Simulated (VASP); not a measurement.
HPtBr3:

```
H Pt Br
1.0
     4.68425    0.00000    0.00000
     0.00000    4.68425    0.00000
     0.00000    0.00000    4.68425
H Pt Br
1 1 3
Cartesian
  2.3421 2.3421 2.3421
  0.0000 0.0000 0.0000
  2.3421 2.3421 0.0000
  0.0000 2.3421 2.3421
  2.3421 0.0000 2.3421
```

The cell was built by a generator and needn't be a form met in nature.

The cell isn't the ideal one: species swapped into the NdCoO3 type (Pm-3m, No. 221).

* Program: VASP 6.6.1
* Task: relaxation of cell and atoms
* Functional: PBE
* Potentials or basis: VASP PAW PBE potentials, release 64 (H, Pt, Br)
* Cutoff: 600 eV
* k mesh: 8 × 8 × 8
* Occupations: gaussian, width 0.1 eV
* Spin: no spin polarisation

At the start: pressure -2.2 GPa; volume 20.56 Å³/atom.

Question: Where does the relaxation end?

Answer: Over 3 steps the energy falls by 9.2 meV/atom and the volume is 19.34 Å³/atom (-5.9 %); space group Pm-3m (No. 221, to 0.05 Å).

Step by step:
| step | energy change (eV) | largest force (eV/Å) | pressure (GPa) | volume (Å³) |
| --- | --- | --- | --- | --- |
| 1 | 0.0000 | 0.0000 | -2.25 | 102.78 |
| 2 | -0.0410 | 0.0000 | -0.79 | 98.55 |
| 3 | -0.0459 | 0.0000 | -0.03 | 96.69 |

Final structure:
```
H Pt Br
1.0
     4.58978    0.00000    0.00000
     0.00000    4.58978    0.00000
     0.00000    0.00000    4.58978
H Pt Br
1 1 3
Direct
  0.50000 0.50000 0.50000
  0.00000 0.00000 0.00000
  0.50000 0.50000 0.00000
  0.00000 0.50000 0.50000
  0.50000 0.00000 0.50000
```

Timing: the PBE cell relaxation behind this (5 atoms in its input) took 2 min of wall time on one MPI rank of AMD EPYC 9R45 (Zen 5). Command: `mpirun -np 1 vasp_std > vasp.out`. The host was shared with other jobs, which can slow a run.
